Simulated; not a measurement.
## Sr2MgReO6 single point

input.yaml

```yaml
crystal:
  lattice:
    - [0.0, 3.99290945, 3.99290945]
    - [3.99290945, 0.0, 3.99290945]
    - [3.99290945, 3.99290945, 0.0]
  atoms:
    - { symbol: Re, position: [0.0, 0.0, 0.0], spin: 1.0 }
    - { symbol: Mg, position: [0.5, 0.5, 0.5] }
    - { symbol: Sr, position: [0.25, 0.25, 0.25] }
    - { symbol: Sr, position: [0.75, 0.75, 0.75] }
    - { symbol: O, position: [0.762966143, 0.237033857, 0.237033857] }
    - { symbol: O, position: [0.237033857, 0.762966143, 0.762966143] }
    - { symbol: O, position: [0.237033857, 0.762966143, 0.237033857] }
    - { symbol: O, position: [0.762966143, 0.237033857, 0.762966143] }
    - { symbol: O, position: [0.237033857, 0.237033857, 0.762966143] }
    - { symbol: O, position: [0.762966143, 0.762966143, 0.237033857] }
kpoints:
  mp_grid: { grid: [5, 5, 5], shift: [0, 0, 0] }
  band_path:
    path:
      - [0.0, 0.0, 0.0]
      - [0.5, 0.0, 0.5]
      - [0.625, 0.25, 0.625]
      - [0.375, 0.375, 0.75]
      - [0.0, 0.0, 0.0]
      - [0.5, 0.5, 0.5]
      - [0.5, 0.25, 0.75]
      - [0.5, 0.0, 0.5]
    npoints: 8
magnetization:
  spin_polarized: true
scf:
  occupations: { method: fermi_dirac }
  lower_state_search: "off"
  max_iter: 200
hamiltonian:
  pseudopotentials: { kind: paw }
  xc: pbesol
basis:
  ecutwfc: 420
  fft_grid_basis: typed
output:
  forces: true
  stress: true
  eigenvalues: true
  bader: true
  populations: true
  elf: true
  write_potential: true
  volumetric_format: npy
  dos:
    e_range: [-12, 8]
    de: 0.05
    projected: { site_lists: { Mg: [Mg], O: [O], Re: [Re], Sr: [Sr] } }
checkpoint:
  read: saved_state
```

Launched with:

```sh
dft run input.yaml --threads 2 --pin off --max-ram 5120MiB --backend cpu --events-out ev --progress --plain --runs-dir out
```

The run starts from an earlier solution of this cell. The state carries no moments; the state need not be the lowest.

Output (shortened):

```
SCF iter   1: F=—  Δρ=2.87e-3  dr2=2.89e-3  dr2_m=4.96e-5  M=-0.001 μB ∫|m|=0.003 μB
SCF iter   2: F=—  Δρ=2.03e-3  dr2=1.28e-3  dr2_m=2.46e-5  M=-0.001 μB ∫|m|=0.002 μB
SCF iter   3: F=—  Δρ=5.40e-4  dr2=8.93e-5  dr2_m=1.21e-5  M=-0.001 μB ∫|m|=0.002 μB
SCF iter   4: F=—  Δρ=8.44e-5  dr2=4.38e-6  dr2_m=5.99e-6  M=-0.002 μB ∫|m|=0.002 μB
SCF iter   5: F=—  Δρ=5.64e-5  dr2=1.34e-6  dr2_m=2.97e-6  M=-0.002 μB ∫|m|=0.002 μB
SCF iter   6: F=—  Δρ=9.07e-6  dr2=1.90e-7  dr2_m=5.29e-9  M=-0.002 μB ∫|m|=0.002 μB
SCF iter   7: F=-23008.8578 eV  Δρ=5.11e-6  dr2=9.77e-8  dr2_m=2.64e-10  M=-0.002 μB ∫|m|=0.002 μB
SCF iter   8: F=-23008.8578 eV  Δρ=1.78e-6  dr2=1.66e-8  dr2_m=1.73e-10  M=-0.002 μB ∫|m|=0.002 μB
SCF iter   9: F=-23008.8578 eV  Δρ=1.28e-6  dr2=1.06e-8  dr2_m=1.14e-10  M=-0.002 μB ∫|m|=0.002 μB
SCF iter  10: F=-23008.8578 eV  Δρ=3.92e-7  dr2=1.72e-9  dr2_m=1.00e-11  M=-0.002 μB ∫|m|=0.002 μB
Magnetization: -0.0015 μB (40.4992 up, 40.5008 down)
Absolute magnetization: 0.0016 μB (∫|ρ↑−ρ↓|, with the PAW one-centre terms)
Spin contamination: 0.0000 ħ² per cell (⟨S²⟩ above its minimum at these occupations)
Per-site moments (μB) at R_I (Å): [(-0.0006, 0.7808), (-1.163e-6, 0.8662), (-1.453e-5, 1.1654), (-1.453e-5, 1.1654), (-3.465e-5, 0.7808), (-3.465e-5, 0.7808), (-3.465e-5, 0.7808), (-3.465e-5, 0.7808), (-3.465e-5, 0.7808), (-3.465e-5, 0.7808)]
Free energy (F): -23008.8578 eV
Harris-Foulkes:  -23008.8578 eV  (|F-HF|=1.20e-9)
Internal energy: -23008.7151 eV  (E = F + TS)
E sigma→0 (E₀):  -23008.7865 eV
Entropy (-TS):   -0.1427 eV (-14.269 meV/atom)
Fermi energy:    11.4879 eV
--- Per-component energies (eV) ---
  E_band       = -663.6093
  E_kinetic    = 2157.7182
  E_local      = -6049.4831  (includes V_loc(G=0)·N_el)
  E_nonlocal   = 838.5271
  E_hartree    = 2042.4471
  E_xc         = -1212.9147
  E_vxc        = -1228.4073  (∫ρ·V_xc dr)
  E_paw        = -15012.9666  (= ΣΔE_a)
  E_vpaw       = -466.8722  (= ΣTr[D̂ρ^β])
  E_aug_tail   = 0.0146  (compensation charges beyond the density's cutoff)
  E_ewald      = -5772.8304
  E_core_change = 0.7725  (= ΣΔE_core)
  E_smearing   = -0.1427  (= −TS)
--- Stress (GPa, compression-positive) ---
       -3.2249       0.0000       0.0000
        0.0000      -3.2249       0.0000
        0.0000       0.0000      -3.2249
  P = ⅓ Tr σ = -3.2249 GPa (-32.249 kbar)
--- Löwdin populations: 10 sites ---
  site symbol       q [e]    m [muB]
     0     Re     13.3067    -0.0010
     1     Mg      8.4413     0.0000
     2     Sr      8.3214     0.0000
     3     Sr      8.3214     0.0000
     4      O      6.9635    -0.0001
     5      O      6.9635    -0.0001
     6      O      6.9635    -0.0001
     7      O      6.9635    -0.0001
     8      O      6.9635    -0.0001
     9      O      6.9635    -0.0001
  spilling = 0.0102 (of n_electrons = 81.0000)
--- Bader charges: 10 sites ---
  site symbol  charge [e]  shift [e]    m [muB]
     0     Re      2.7056     0.0060    -0.0010
     1     Mg      1.7402     0.0044     0.0000
     2     Sr      1.5963     0.0000     0.0000
     3     Sr      1.5963     0.0000     0.0000
     4      O     -1.2731     0.0017    -0.0001
     5      O     -1.2731     0.0017    -0.0001
     6      O     -1.2731     0.0017    -0.0001
     7      O     -1.2731     0.0017    -0.0001
     8      O     -1.2731     0.0017    -0.0001
     9      O     -1.2731     0.0017    -0.0001
```

Origin: a known structure type with other elements, at an estimated volume, so it need not be a known compound. Caveats: an odd electron count with no moments left, so an order that this cell can't hold may lie lower.

The run behind this (10 atoms in its input) took 88 s of wall time on 2 threads (processor not recorded). The program was a development build.
